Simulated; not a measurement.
Al3GaAs4 and its competing phases

All numbers below come from DFT PBE, scalar-relativistic, plane waves, PAW. All cells share a 420 eV cutoff and Γ-centred k meshes spaced at most about 0.3 Å⁻¹ (2π included). No spin polarisation.

Energies over the elements count from the elements' standard structures at the same level, with no fitted energy shifts.

These are static total energies at zero pressure. The reference form of As is held partly by dispersion forces, which this level lacks.

The competitors are the elements and 6 reference phases of this chemical system (from databases or known types: Al3Ga, AlAs, AlGa3, AlGaAs2, Ga3As, GaAs), relaxed at the same level; other known phases may be missing.

The candidate was reached from: Al and Ga ordered on zinc blende sites.

```
CELL_PARAMETERS angstrom
4.05525 0.00000 0.00000
0.00000 8.10950 0.00000
0.00000 0.00000 5.72949
ATOMIC_POSITIONS crystal
Al 0.00000 0.00000 0.00035
Al 0.50000 0.24973 0.50001
Al 0.50000 0.75027 0.50001
Ga 0.00000 0.50000 0.99984
As 0.00000 0.75080 0.74913
As 0.50000 0.00000 0.24988
As 0.00000 0.24920 0.74913
As 0.50000 0.50000 0.25164
```

Question: Is it stable, and against what?

Answer: Too close to call. Its formation energy is -0.451 eV/atom. The lowest competing mixture at this composition is this:

```json
{"phase": "AlAs", "space group": "F-43m (No. 216)", "source": "COD", "share of atoms": "0.7500", "ΔE_f (eV/atom)": "-0.487"}
{"phase": "GaAs", "space group": "F-43m (No. 216)", "source": "COD", "share of atoms": "0.2500", "ΔE_f (eV/atom)": "-0.352"}
```

The mixture lies at -0.453 eV/atom, and the candidate lies level with it within the noise. The candidate matches no cell in the subsets of the Crystallography Open Database and the Materials Project at hand.
